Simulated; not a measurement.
input.yaml

```yaml
crystal:
  lattice:
    - [-1.5623284105, 1.5623284105, 1.5623284105]
    - [1.5623284105, -1.5623284105, 1.5623284105]
    - [1.5623284105, 1.5623284105, -1.5623284105]
  atoms:
    - { symbol: Re, position: [0.0, 0.0, 0.0] }
hamiltonian:
  xc: rpbe
  pseudopotentials:
    kind: paw
    paw:
      Re: "pseudopotentials/Re.paw"
basis:
  ecutwfc: 420
  fft_grid_basis: typed
kpoints:
  mp_grid: { grid: [23, 23, 23], shift: [0, 0, 0] }
magnetization:
  spin_polarized: false
scf:
  occupations: { method: fermi_dirac, width: 0.1 }
```

Output

```
Engine: dft, aarch64-unknown-linux-gnu
Pseudopotentials: kind: paw
Pseudopotential: Re, paw, valence charge 15, recommended cutoff 420 eV (normal) 
Functional definition: RPBE
  parameter kappa = 0.804
  parameter beta = 0.06672455060314922
  exchange = rpbe_x(kappa = kappa, mu = beta*pi^2/3)
  correlation = pbe_c(beta = beta)
Crystal: 1 atoms, lattice volume = 15.254 Å³
Basis set: ecut = 420 eV, 321 PW (Γ)
Bands: 12, of which v1, the nominal top of the filled ones, is band 8 counted from 1 (7 counted from 0)
Symmetry: 48 space group operations
Space group: Im-3m (ITA 229), of the structure as read, at distance tolerance 2.5e-5 Å
k-points: 364 of 12167
Non-local potential: Re, projectors of the file, l = 0: 3, l = 1: 2, l = 2: 2, l = 3: 1
PAW form: soft (Blöchl's): semilocal exchange-correlation on the pseudo side does not see the compensation charge
PAW frozen core: Re, regenerated for the run's functional, and the local potential with it (the file was generated under x = pbe(κ = 0.804, μ = 0.2195149727645171), c = pbe(β = 0.06672455060314922))
PAW one-centre angular grid: Re, 590 points (default); XC on 64 Gauss nodes
Initial density: superposition of atomic densities (neutral atoms: chi_scale 0, normalization atom), corrected by the library's trained network
Initial wavefunctions: pseudopotential atomic-orbital guess
Functional: x = rpbe, c = pbe(β = 0.06672455060314922)
SCF iter   1: F=—  HF=-10880.727655 eV  |F-HF|=—  |Δ(HF+E_count)|=         —  Δρ=4.44e-3  dr2=1.13e-3  ethr=1.77e-3  ⟨swp⟩=5.0  Hψ=22461  notcnv=0
SCF iter   2: F=—  HF=-10880.728052 eV  |F-HF|=—  |Δ(HF+E_count)|=   3.97e-4  Δρ=2.21e-3  dr2=1.80e-4  ethr=7.54e-6  ⟨swp⟩=1.9  Hψ=8478  notcnv=0
SCF iter   3: F=—  HF=-10880.728209 eV  |F-HF|=—  |Δ(HF+E_count)|=   1.57e-4  Δρ=4.86e-4  dr2=1.04e-5  ethr=1.20e-6  ⟨swp⟩=2.0  Hψ=6624  notcnv=0
SCF iter   4: F=—  HF=-10880.728218 eV  |F-HF|=—  |Δ(HF+E_count)|=   9.06e-6  Δρ=6.93e-5  dr2=1.59e-7  ethr=6.94e-8  ⟨swp⟩=2.0  Hψ=5638  notcnv=0
iter 5 did not close the SCF: its close was put off for the readings that it lacked (scf_convergence_deferred on its scf_iter line)
SCF iter   5: F=-10880.728218 eV  HF=-10880.728218 eV  |F-HF|=1.10e-8  |Δ(HF+E_count)|=   2.24e-7  Δρ=1.69e-5  dr2=1.61e-8  ethr=1.06e-9  ⟨swp⟩=2.0  Hψ=7115  notcnv=0
SCF iter   6: F=-10880.728218 eV  HF=-10880.728218 eV  |F-HF|=7.24e-10  |Δ(HF+E_count)|=   6.90e-9  Δρ=4.43e-6  dr2=1.04e-9  ethr=1.08e-10  ⟨swp⟩=1.0  Hψ=12960  notcnv=0
SCF 1 converged in 6 iterations: F = -10880.728218 eV  dr2 = 1.04e-9
SCF converged after 6 iterations
Free energy (F): -10880.728218 eV
Harris-Foulkes:  -10880.728218 eV  (|F-HF|=7.24e-10)
Internal energy: -10880.695230 eV  (E = F + TS)
E sigma→0 (E₀):  -10880.711724 eV
Entropy (-TS):   -0.032988 eV (-32.988 meV/atom)
Fermi energy:    23.983964 eV
--- Per-component energies (eV) ---
  E_band       = -84.329578
  E_kinetic    = 539.533645
  E_local      = -786.043114  (includes V_loc(G=0)·N_el)
  E_nonlocal   = 47.946876
  E_hartree    = 279.955602
  E_xc         = -403.893514
  E_vxc        = -303.091041  (∫ρ·V_xc dr)
  E_paw        = -8671.437100  (= ΣΔE_a)
  E_vpaw       = -142.586352  (= ΣTr[D̂ρ^β])
  E_aug_tail   = -0.000081  (compensation charges beyond the density's cutoff)
  E_ewald      = -1886.739370
  E_core_change = -0.018175  (= ΣΔE_core)
  E_smearing   = -0.032988  (= −TS)
  E_closure    = 0.000000  (closes the sum)
  Σ components = -10880.728218   (vs F -10880.728218, Δ=0.00e0)
```

Timing: the run behind this needed 1.8 s of wall time on 2 threads (processor not recorded). The program was a development build.
